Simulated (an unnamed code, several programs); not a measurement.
An ordered 4-atom cell of Hg2SeO on the zincblende lattice (R3m), relaxed with r2SCAN in the unnamed code (plane waves, PAW): the symmetry is R3m (No. 160, trigonal); conventional cell a = 3.971 Å, c = 20.225 Å, 23.02 Å³ an atom. O has 4 Hg at 2.20–2.37 Å; Se has 4 Hg at 2.63–2.65 Å; Hg has 3 O at 2.37 Å and 1 Se at 2.65 Å; Hg has 1 O at 2.20 Å and 3 Se at 2.63 Å. The cell was then scaled with its shape and fractional coordinates held, which makes it stiffer than a relaxed compression. Simulation only: spin-unpolarised, and no claim that this is the phase found in nature.

```
V (Å³/atom)  E (meV/atom)
     21.637         19.86
     22.328          4.66
     23.019          0.00
     24.400         15.72
```

(1) Pass a cubic E = c₀ + c₁u + c₂u² + c₃u³, with u = V − 22.846 Å³, through these points.

(2) Where is the minimum, and what bulk modulus follows?

(3) Predict the energy and the pressure at the withheld volume, 23.709 Å³.

## Answers

(1) c₀ = 0.27, c₁ = -3.207, c₂ = 9.750, c₃ = -0.8283 (meV and Å³).

(2) dE/du = 0 at u = +0.168, so V₀ = 23.01 Å³. B = V₀ d²E/dV² = 23.01 × (2c₂ + 6c₃u) = 23.01 × 18.665 = 430 meV/Å³, and 1 meV/Å³ is 0.16022 GPa: 69 GPa. A third-order Birch-Murnaghan fit to all five points gives 23.02 Å³ and 68 GPa.

(3) With u = +0.863: E ≈ 4.23 meV and P = −dE/dV ≈ -1.89 GPa. The run gives 4.17 meV and, from its stress, -1.87 GPa.

Time and hardware: 5 of the runs behind this (r2SCAN single point; inputs of 4 atoms) took 13 to 14 s of wall time each (median 13 s), on 2 threads of Arm Neoverse V1. Launch command: `dft run input.yaml --threads 2 --pin off --max-ram 2764MiB --backend cpu --events-out ev --progress --plain --runs-dir out`. The hosts were shared with other jobs. The unnamed code was a development build.
